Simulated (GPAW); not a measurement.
# AlRu (P4/mmm) in GPAW: further runs, part 3 of 3

GPAW 26.7.0. The steps go on from the part before.

## (6) Optical spectrum, RPBE

File run.py:

```python
from ase import Atoms
from ase.dft.bandgap import bandgap
from ase.io import write
from gpaw import GPAW, PW
from gpaw.response.df import DielectricFunction

atoms = Atoms(['Al', 'Ru'],
              cell=[[2.85071093, 0.0, 0.0],
                    [0.0, 2.85071093, 0.0],
                    [0.0, 0.0, 3.86602858]],
              scaled_positions=[[0.5, 0.5, 0.5],
                                [0.0, 0.0, 0.0]],
              pbc=True)

calc = GPAW(mode=PW(450),
            xc='RPBE',
            kpts={'size': (8, 8, 6), 'gamma': True},
            occupations={'name': 'fermi-dirac', 'width': 0.05},
            nbands=20,
            convergence={'density': 1e-06},
            maxiter=150,
            txt='gpaw.txt')
atoms.calc = calc
energy = atoms.get_potential_energy()
calc.write('gs.gpw')
write('result.traj', atoms)
print(f'Energy: {energy:.6f} eV')
print('Fermi level:', round(calc.get_fermi_level(), 4), 'eV')
print(f'Gap: {bandgap(calc)[0]:.4f} eV, direct: {bandgap(calc, direct=True)[0]:.4f} eV')

dense = calc.fixed_density(kpts={'size': (18, 18, 14), 'gamma': True},
                           nbands=36, convergence={'bands': 30, 'eigenstates': 1e-7},
                           update_fermi_level=True, txt='dense.txt')
dense.write('dense.gpw', mode='all')

df = DielectricFunction('dense.gpw', frequencies={'type': 'nonlinear', 'domega0': 0.05, 'omega2': 10},
                        eta=0.1, ecut=50, nbands=30, rate='eta', txt='df.txt')
for direction in ['x', 'z']:
    df.get_dielectric_function(xc='RPA', direction=direction, filename=f'df_{direction}.csv')
```

Potentials or basis: the program's PAW data sets (release 1.2.1) made for this functional, pw.

Command:

```bash
OMP_NUM_THREADS=1 python run.py
```

gpaw.txt:

```text
__  _  _
 | _ |_)|_||  |
 |__||  | ||/\| - 26.7.0

Input parameters:
  mode=PW(ecut=450.00000000000006),
  convergence={'density': 1e-06},
  kpts=MonkhorstPack(size=(8, 8, 6), gamma=True),
  maxiter=150,
  nbands=20,
  occupations=Occupations(name='fermi-dirac', width=0.05),
  xc=XC(name='RPBE')

Diagonalizing LCAO Hamiltonian
Converting LCAO to pw mode
   .------.
  /|      |
 * |      |
 | | Al   |
 | |      |
 | .------.
 |/      /
 Ru-----*

Atoms  # Å, Bohr magnetons
|   | symbol |        x |        y |        z |    initial magnetic moments |
|---|--------|----------|----------|----------|-----------------------------|
| 0 |     Al | 1.425355 | 1.425355 | 1.933014 | ( 0.0000,  0.0000,  0.0000) |
| 1 |     Ru | 0.000000 | 0.000000 | 0.000000 | ( 0.0000,  0.0000,  0.0000) |

Unit cell  # Å
| periodic |        x |        y |        z |  lengths |    angles |
|----------|----------|----------|----------|----------|-----------|
|      yes | 2.850711 | 0.000000 | 0.000000 | 2.850711 | 90.000000 |
|      yes | 0.000000 | 2.850711 | 0.000000 | 2.850711 | 90.000000 |
|      yes | 0.000000 | 0.000000 | 3.866029 | 3.866029 | 90.000000 |

Number of symmetries: 16
Symmetry operations  # r_c * U_cc + t_c -> r_c
|    | kind |            matrix            |
|----|------|------------------------------|
|  0 |  E   |  1, 0, 0,  0, 1, 0,  0, 0, 1 |
|  1 |  σ   |  1, 0, 0,  0, 1, 0,  0, 0,-1 |
|  2 |  σ   |  1, 0, 0,  0,-1, 0,  0, 0, 1 |
|  3 |  C2  |  1, 0, 0,  0,-1, 0,  0, 0,-1 |
|  4 |  σ   |  0, 1, 0,  1, 0, 0,  0, 0, 1 |
|  5 |  C2  |  0, 1, 0,  1, 0, 0,  0, 0,-1 |
[... 120 lines left out ...]
  Good broyden scale: 1.0
  Trust region scale: 1.0
  Backstep threshold: 4.0
  History deletion threshold: 6.0
  Fourier metric: weight=20.0, sigma=0.015

occupation numbers:
  Fermi-Dirac:
    width: 0.0500  # eV

poisson solver:
  ecut: 3600.0000000000005  # eV

xc functional:
  name: RPBE with 2 nearest neighbor stencil

convergence criteria:
- Maximum integral of absolute [dens]ity change: 1e-06 electrons / valence electron
- Maximum [total energy] change in last 3 cyles: 0.0005 eV / valence electron
- Maximum integral of absolute [eigenst]ate change: 4e-08 eV^2 / valence electron
maximum number of iterations: 150

SCF iterations
|iter     | |      energy | eigst |  dens |
|---------|-|-------------|-------|-------|
|iter:   1| |  -13.601288 | +0.22 |       |
|iter:   2| |  -13.306031 | -2.60 | -1.00 |
|iter:   3| |  -12.833911 | -1.85 | -1.08 |
|iter:   4| |  -12.817671 | -3.41 | -1.63 |
|iter:   5| |  -12.813550 | -3.36 | -1.79 |
|iter:   6| |  -12.813728c| -4.50 | -2.49 |
|iter:   7| |  -12.813795c| -5.41 | -3.05 |
|iter:   8| |  -12.813795c| -7.11 | -3.87 |
|iter:   9| |  -12.813794c| -8.19c| -4.44 |
|iter:  10| |  -12.813794c| -8.85c| -5.25 |
|iter:  11| |  -12.813794c| -9.12c| -5.66 |
|iter:  12| |  -12.813794c|-10.25c| -6.63c|

Converged in 12 steps
Energy contributions relative to reference atoms: (reference = -129859.686431)

Energy contributions:
  Kinetic:          -8.411875
  Coulomb:           5.413612
  Zero:             -0.224305
  External:          0.000000
  Xc:               -9.579698
  Entropy:          -0.023057
  Spinorbit:         0.000000
  ----------------------------
  Free energy:     -12.825323
  Extrapolated:    -12.813794

dipole moment: (-9.876711, -9.876711, -13.394429)  # |e|*Ang

Fermi level: 8.843
Eigenvalues  # (at kpt = [0.000, 0.000, 0.000])
| band index |      eig [eV] | occ [0-2] |
|------------|---------------|-----------|
|          0 |       -63.165 |     2.000 |
|          1 |       -33.167 |     2.000 |
|          2 |       -33.070 |     2.000 |
|          3 |       -33.070 |     2.000 |
|          4 |        -0.328 |     2.000 |
|          5 |         5.456 |     2.000 |
[... 9 lines left out ...]
|         15 |        23.145 |     0.000 |
|         16 |        25.370 |     0.000 |
|        ... |               |           |
|         19 |        28.746 |     0.000 |

No gap
No difference between direct/indirect transitions
# Writing to gs.gpw (mode='')
```

stdout:

```text
Energy: -12.813794 eV
Fermi level: 8.8426 eV
Gap: 0.0000 eV, direct: 0.0000 eV
```

df.txt:

```text
NonLinearFrequencyDescriptor(from 0.000 to 110.087 eV, 397 points)
NonLinearFrequencyDescriptor(from 0.000 to 110.087 eV, 397 points)

Calculating chi0 body with:
    Ground state adapter containing:
    Number of spins: 1
    Number of kpoints: 4536
    Number of irreducible kpoints: 440
    Number of completely occupied states: 7
    Number of partially occupied states: 11

    Linear response parametrization:
    q_c: [0.0, 0.0, 0.0]
    Number of frequency points: 397
[... 43 lines left out ...]
    Number of kpoints: 4536
    Number of irreducible kpoints: 440
    Number of completely occupied states: 7
    Number of partially occupied states: 11

Symmetries of q_c:
    Direct symmetries (Uq -> q): 16
    Indirect symmetries (TUq -> q): 0
In total 16 allowed symmetries.

Integral kind: intraband
Plasma frequency:
[[6.87+0.j 0.  +0.j 0.  +0.j]
 [0.  +0.j 6.87+0.j 0.  +0.j]
 [0.  +0.j 0.  +0.j 6.28+0.j]]

Finished calculating chi0
```

Run time: 2.7 min. Hardware: 1 thread of Arm Neoverse V2, shared host; peak memory 0.55 GiB.

What came out:

```yaml
Free_energy: -12.8253 eV
Band_gap_on_the_k_mesh: none (metal or under the smearing width)
```

Dielectric function (mean over the directions given):
| energy (eV) | real part | imaginary part |
| --- | --- | --- |
| 0.67 | -101.50 | 72.85 |
| 1.54 | -17.75 | 12.64 |
| 2.54 | -2.08 | 10.61 |
| 3.56 | -1.27 | 7.19 |
| 4.44 | 0.96 | 5.88 |
| 5.38 | 2.20 | 8.88 |
| 6.39 | -1.12 | 8.72 |
| 7.38 | -3.12 | 6.39 |
| 8.25 | -3.19 | 4.56 |
| 9.27 | -2.72 | 3.15 |
| 10.26 | -2.40 | 2.18 |
| 11.31 | -1.91 | 1.44 |
| 12.19 | -1.41 | 1.03 |
| 13.24 | -0.97 | 0.73 |
| 14.22 | -0.61 | 0.53 |
| 15.26 | -0.30 | 0.54 |
| 16.21 | -0.20 | 0.55 |
| 17.36 | -0.15 | 0.44 |
| 18.58 | -0.02 | 0.37 |
| 19.87 | 0.12 | 0.30 |

Caveat: the intraband term hangs on this k mesh; the long-wavelength limit can be off by several per cent where d states take part; independent-particle spectra lack excitons.

## (7) Summary

```tsv
level	potentials or basis	gap on the mesh (eV)
LDA	the program's PAW data sets (release 1.2.1) made for this functional, pw	none
PBE	GPAW PAW data sets (gpaw-data 1.2.1), pw	none
AM05	PAW data sets generated in the run's folder for this functional, pw	none
PBEsol	PAW data sets generated in the run's folder for this functional, pw	none
RPBE	the program's PAW data sets (release 1.2.1) made for this functional, pw	none
```

Alike in all rows: task optical spectrum; no spin polarisation; cell as given; k mesh 8 × 8 × 6; cutoff (eV) 450; smearing fermi-dirac 0.05 eV.

Caveats: the intraband term hangs on this k mesh; the long-wavelength limit can be off by several per cent where d states take part; independent-particle spectra lack excitons.

Absolute energies hang on the potentials; compare differences alone.
